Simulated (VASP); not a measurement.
# CdS: hybrid whose share of exact exchange follows its own dielectric constant

CdS, F-43m (no. 216), 2 atoms in the cell. Dielectric-dependent range-separated hybrid (full exchange at short range), share of exact exchange made self-consistent with the dielectric constant; PAW potentials Cd, S (PBE set).

Valence electrons counted for the screening: 8; Cycles of the dielectric constant: 3.

## Input

INCAR.step1:
```
ALGO = Normal ; EDIFF = 1E-8
ENCUT = 450 ; GGA = PE
GGA_COMPAT = False ; ISIF = 2
ISMEAR = 0 ; KPAR = 4
LASPH = True ; LCALCEPS = True
LCHARG = False ; LREAL = False
LWAVE = True ; NELM = 150
PREC = Accurate ; SIGMA = 0.02
```

INCAR.step2, as INCAR.step1 but for:
```
- EDIFF = 1E-8
+ AEXX = 0.1726
+ BEXX = 1.0
+ EDIFF = 1E-7
+ HFRCUT = -1
+ HFSCREEN = 1.18
+ ISTART = 1
+ LHFCALC = True
+ LMODELHF = True
+ NKRED = 2
+ PRECFOCK = Fast
```

INCAR.step3, as INCAR.step2 but for:
```
- AEXX = 0.1726
- HFSCREEN = 1.18
+ AEXX = 0.2028
+ HFSCREEN = 1.202
```

INCAR.step4 changes the same tags again: AEXX = 0.2039; HFSCREEN = 1.203.

INCAR.step5, as INCAR.step4 but for:
```
- AEXX = 0.2039
- EDIFF = 1E-7
- LCALCEPS = True
- LWAVE = True
- NKRED = 2
+ AEXX = 0.204
+ EDIFF = 1E-6
+ LWAVE = False
```

KPOINTS:
```
k-points
0
Gamma
  4 4 4
```

KPOINTS_OPT:
```
path GXWKGLUWLK,UX
5
line-mode
reciprocal
 0.0000000000  0.0000000000  0.0000000000  G
 0.5000000000  0.0000000000  0.5000000000  X

 0.5000000000  0.0000000000  0.5000000000  X
 0.5000000000  0.2500000000  0.7500000000  W

 0.5000000000  0.2500000000  0.7500000000  W
 0.3750000000  0.3750000000  0.7500000000  K

 0.3750000000  0.3750000000  0.7500000000  K
 0.0000000000  0.0000000000  0.0000000000  G

 0.0000000000  0.0000000000  0.0000000000  G
 0.5000000000  0.5000000000  0.5000000000  L

 0.5000000000  0.5000000000  0.5000000000  L
 0.6250000000  0.2500000000  0.6250000000  U

 0.6250000000  0.2500000000  0.6250000000  U
 0.5000000000  0.2500000000  0.7500000000  W

 0.5000000000  0.2500000000  0.7500000000  W
 0.5000000000  0.5000000000  0.5000000000  L

 0.5000000000  0.5000000000  0.5000000000  L
 0.3750000000  0.3750000000  0.7500000000  K

 0.6250000000  0.2500000000  0.6250000000  U
 0.5000000000  0.0000000000  0.5000000000  X
```

POSCAR:
```
CdS
1.0
    0.0000000000      2.9165000000      2.9165000000
    2.9165000000      0.0000000000      2.9165000000
    2.9165000000      2.9165000000      0.0000000000
Cd S
1 1
Direct
    0.0000000000      0.0000000000      0.0000000000
    0.7500000000      0.7500000000      0.7500000000
```

Commands (each step's output is kept before the next begins):
```
cat potpaw_PBE.64/Cd/POTCAR potpaw_PBE.64/S/POTCAR > POTCAR
cp INCAR.step1 INCAR
mpirun -np 4 vasp_std > vasp.out
cp INCAR.step2 INCAR
mpirun -np 4 vasp_std > vasp.out
cp INCAR.step3 INCAR
mpirun -np 4 vasp_std > vasp.out
cp INCAR.step4 INCAR
mpirun -np 4 vasp_std > vasp.out
cp INCAR.step5 INCAR
mpirun -np 4 vasp_std > vasp.out
```

## Result

- Gap, path and mesh (eV): 2.97
- Direct gap, path and mesh (eV): 2.97
- Share of exact exchange (from 1/ε∞): 0.204
- Screening parameter (1/Å): 1.20

Cycles:

| Step | Dielectric constant | Exact exchange at long range | Gap on the mesh (eV) |
|---|---|---|---|
| 0 | 5.79 | - | 1.14 |
| 1 | 4.93 | 0.173 | 3.22 |
| 2 | 4.90 | 0.203 | 3.43 |
| 3 | 4.90 | 0.204 | 3.44 |

Limits: Unscreened exchange converges slowly with the k mesh, and this mesh is modest; the dielectric constant comes from finite fields on this mesh and isn't converged with it; the cycles sample the exchange on half the mesh in each direction and the last run on all of it, so only the last gap is the result.

VASP 6.6.1 took 786 s on 4 cores (Intel Xeon Platinum 8559C (Emerald Rapids)), a shared host.
